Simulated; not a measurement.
The computed numbers are results of HSE06, scalar-relativistic (collinear spin) in a plane-wave PAW code at 420 eV, Γ-centred 6×6×6 mesh, 0.05 eV Gaussian smearing. The datasets are the program's generated set soft_2.

A compound XSe has these computed properties.

```yaml
Space_group: Fm-3m (No. 225)
Conventional_cell: a = 5.805 Å, b = 5.805 Å, c = 5.805 Å, α = 90.00°, β = 90.00°, γ = 90.00°
Volume: 24.46 Å³/atom
Band_gap: zero (metallic)
Density_of_states_at_the_Fermi_level: about 0.5 states/(eV·atom)
Magnetic_state: ferromagnetic (the only order tried)
Site_spin_moments: X 7.04 μB
Spin_moment_of_the_cell: 7.08 μB
f_electrons_orthogonalised_atomic_orbitals: X 7.04
Bulk_modulus_Birch–Murnaghan: 83 GPa
Pressure_derivative_B0′: 4.4
```

Sites: X on 4b, Se on 4a.

Which element is X?
A. Gd
B. Eu
C. Tb
D. Sm

A. X is Gd, so the compound is GdSe.

The start was a prototype's sites filled with these elements; the Crystallography Open Database holds the compound in this structure.

These numbers lack spin–orbit coupling. The run wasn't fully tested for a lower electronic state. Pressures of hybrids are less tightly converged. For a metal under a hybrid functional this mesh is coarse. Site moments are of spin, integrated over atomic spheres. No antiparallel order was tried.

Time and hardware: 5 of the runs behind this (HSE06 single point; inputs of 2 atoms) needed 47 s to 5.9 min of wall time each (median 54 s), on 4 threads of Intel Xeon Platinum 8259CL (Skylake/Cascade Lake). The hosts were shared, so the times are rough. The program was a development build.
